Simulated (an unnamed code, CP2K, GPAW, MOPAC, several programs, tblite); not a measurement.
## KMgCl3 (cubic perovskite) from semi-empirical methods to plane-wave DFT

KMgCl3 built on the cubic perovskite prototype, relaxed with r2SCAN in the unnamed code, was computed with several methods. The symmetry is Pm-3m (No. 221, cubic); conventional cell a = 4.966 Å, 24.49 Å³ an atom. K is surrounded by 12 Cl at 3.51 Å; Mg is surrounded by 6 Cl at 2.48 Å; Cl is surrounded by 2 Mg at 2.48 Å and 4 K at 3.51 Å. (Calculated; spin-unpolarised; the phase may be known or hypothetical.)

```
K Mg Cl
1.0
     4.96577    0.00000    0.00000
     0.00000    4.96577    0.00000
     0.00000    0.00000    4.96577
K Mg Cl
1 1 3
Direct
  0.00000 0.00000 0.00000
  0.50000 0.50000 0.50000
  0.50000 0.50000 0.00000
  0.50000 0.00000 0.50000
  0.00000 0.50000 0.50000
```

Gaps and times are for a single point on this cell; volume and bulk modulus come from each method's own relaxation or energy curve at fixed shape. Times are rough, from shared hosts (Arm Neoverse V2), and each method has its own mesh and cell size. PM6 (MOPAC), PM7 (MOPAC), GFN1-xTB (tblite), GFN2-xTB (tblite) treat a cluster of cells at its zone centre, which samples few k points: where these miss a band edge, the gap comes out too large for that reason alone. Gaps from k meshes are read at a limited set of points (mesh, symmetry points, PBE's band edges), so each method's own least gap may be somewhat smaller. xTB and the PM methods were fitted mostly to molecules, and can miss a solid's gap by electronvolts. Minimal bases can be far off for gaps. GLLB-SC's gap includes the derivative discontinuity. d marks a direct gap, i an indirect one (no mark: not told apart), a dash a value that wasn't computed or didn't pass its checks.

| method | kind | gap (eV) | own volume (Å³/atom) | bulk modulus (GPa) | atoms computed | processor time |
| --- | --- | --- | --- | --- | --- | --- |
| light PBE (260 eV, its own mesh) | light plane-wave | 4.41 i | – | – | 5 | 0.97 s |
| GFN1-xTB (tblite) | tight binding | 2.05 | 22.36 | 37 | 40 | – |
| PM7 (MOPAC) | semi-empirical | 7.15 | – | – | 40 | – |
| PM6 (MOPAC) | semi-empirical | 5.31 | – | – | 40 | – |
| GFN2-xTB (tblite) | tight binding | 3.43 | – | – | 40 | – |
| PBE | semilocal | 4.41 i | 25.33 | 32 | 5 | 4.6 s |
| PBE/SZV (CP2K) | small basis | 3.20 i | – | – | 5 | – |
| r2SCAN | semilocal | 5.29 i | 24.49 | 36 | 5 | 11 s |
| PBE/DZVP (CP2K) | small basis | 4.02 i | – | – | 5 | – |
| GLLB-SC (GPAW) | model potential | 8.25 | – | – | 5 | – |

Against r2SCAN (5.29 eV) the nearest gap at the points sampled is that of PM6 (MOPAC) (+0.02 eV) and the farthest that of GFN1-xTB (tblite) (-3.23 eV). r2SCAN is only a yardstick of convenience: semilocal gaps usually lie below measured ones, which GLLB-SC and hybrids aim to mend.

Volumes against r2SCAN's: GFN1-xTB (tblite) -8.7 %, PBE +3.4 %.
